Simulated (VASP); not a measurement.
**CuO under changes of volume**

One of the cells (12.857 Å³/atom); the others are scaled copies at fixed shape and fractional positions:

```
Cu O
1.0
     0.00000    2.34267    2.34267
     2.34267    0.00000    2.34267
     2.34267    2.34267    0.00000
Cu O
1 1
Direct
  0.00000 0.00000 0.00000
  0.25000 0.25000 0.25000
```

Measurements of this composition are mostly on another form, of space group No. 15.

```yaml
Program: VASP 6.6.1
Functional: r2SCAN
Potentials_or_basis: VASP PAW PBE potentials, release 64 (Cu, O)
Cutoff: 520 eV
k_mesh: 10 × 10 × 10
Occupations: fermi-dirac, width 0.05 eV
Spin: no spin polarisation
```

```csv
volume (Å³/atom),energy over the lowest point (meV/atom),pressure (GPa)
11.848,0.00,-8.2
12.100,14.49,-10.5
12.353,?,?
12.857,77.18,-16.0
13.109,103.33,-17.4
13.361,131.57,-18.7
```

Task: What does the run at 12.353 Å³/atom give?

Result: Energy over the lowest point 32.52 meV/atom; pressure -12.6 GPa.

Worked out: A Birch-Murnaghan fit of order 3 (a polynomial in V^(-2/3)) to the other rows has no minimum within the range. It gives 32.49 meV/atom at 12.353 Å³/atom, against the run's 32.52, and -dE/dV = -12.4 GPa, against -12.6.

Energies are extrapolated to zero smearing.

Caveats: the PAW data sets were made with another functional, which shifts forces and pressure a little; an odd number of electrons without spin polarisation forces a metal; a magnetic or distorted state may lie lower; the run has no spin polarisation.

Timing: 6 timed runs behind this (r2SCAN equation of state; inputs of 2 atoms) took 26 to 58 s of wall time each (median 42 s), on one MPI rank of Intel Xeon Platinum 8488C (Sapphire Rapids). Launch command: `mpirun -np 1 vasp_std > vasp.out`. The hosts were shared with other jobs.
